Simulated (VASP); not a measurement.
# BN: G0W0 on PBE, by k mesh and long-wave term of the screening

BN, F-43m (no. 216), 2 atoms in the cell. PBE, GW; PAW potentials N_GW, B_GW (PBE set).

| k mesh | Long-wave term of the screening | Quasiparticle gap on the mesh (eV) | Gap of the starting point on the mesh (eV) | Quasiparticle gap at the zone centre (eV) | Starting gap at the zone centre (eV) | Correction of the gap between the band edges on the mesh (eV) | Time (s) |
|---|---|---|---|---|---|---|---|
| 3 × 3 × 3 | perturbation theory (k.p) | 7.00 | 5.59 | 10.63 | 8.68 | 1.41 | 3.7 |
| 3 × 3 × 3 | finite differences along k (LPEAD) | 7.35 | 5.59 | 10.98 | 8.68 | 1.76 | 4.0 |
| 4 × 4 × 4 | perturbation theory (k.p) | 5.80 | 4.43 | 10.79 | 8.75 | 1.37 | 5.2 |
| 4 × 4 × 4 | finite differences along k (LPEAD) | 5.93 | 4.43 | 10.92 | 8.75 | 1.50 | 5.3 |
| 6 × 6 × 6 | perturbation theory (k.p) | 5.86 | 4.45 | 10.84 | 8.78 | 1.41 | 11 |
| 6 × 6 × 6 | finite differences along k (LPEAD) | 5.88 | 4.45 | 10.86 | 8.78 | 1.42 | 12 |

Limits: rows 1, 2: the gaps are those between levels on the mesh, so a band edge that lies off it isn't seen; an odd mesh misses the points of the zone boundary, where band edges often lie; rows 3, 4, 5, 6: the gaps are those between levels on the mesh, so a band edge that lies off it isn't seen.

## Input of the first row

INCAR.step1:
```
  PREC = Accurate
  ENCUT = 500
  ISMEAR = 0
  SIGMA = 0.05
  LASPH = True
  LREAL = False
  GGA = PE
  ALGO = Normal
  EDIFF = 1E-8
  NELM = 150
  LWAVE = True
  LCHARG = False
  KPAR = 4
```

INCAR.step2, as INCAR.step1 but for:
```
- ALGO = Normal
- NELM = 150
+ ALGO = Exact
+ NELM = 1
+ ISTART = 1
+ NBANDS = 36
+ LOPTICS = True
```

INCAR.step3:
```
  PREC = Accurate
  ENCUT = 500
  ISMEAR = 0
  SIGMA = 0.05
  LASPH = True
  LREAL = False
  GGA = PE
  ALGO = EVGW0
  NBANDS = 36
  NBANDSGW = 8
  ENCUTGW = 130
  NOMEGA = 50
  PRECFOCK = Fast
  ISTART = 1
  LWAVE = False
  LCHARG = False
  NELMGW = 1
  OMEGAMAX = 20
  KPAR = 4
```

KPOINTS:
```
k-points
0
Gamma
  3 3 3
```

POSCAR:
```
BN
1.0
    0.0000000000      1.8130010000      1.8130010000
    1.8130010000      0.0000000000      1.8130010000
    1.8130010000      1.8130010000      0.0000000000
N B
1 1
Direct
    0.2500000000      0.2500000000      0.2500000000
    0.0000000000      0.0000000000      0.0000000000
```

Commands (each step's output is kept before the next begins):
```
cat potpaw_PBE.64/N_GW/POTCAR potpaw_PBE.64/B_GW/POTCAR > POTCAR
cp INCAR.step1 INCAR
mpirun -np 4 vasp_std > vasp.out
cp INCAR.step2 INCAR
mpirun -np 4 vasp_std > vasp.out
cp INCAR.step3 INCAR
mpirun -np 4 vasp_std > vasp.out
```

Changes of the last row against the first:
```
(step 2)
+ LPEAD = True
(KPOINTS)
-  3 3 3
+  6 6 6
```

VASP 6.6.1 took 3.7 s on 4 cores (Intel Xeon 6975P-C (Granite Rapids)), a shared host.
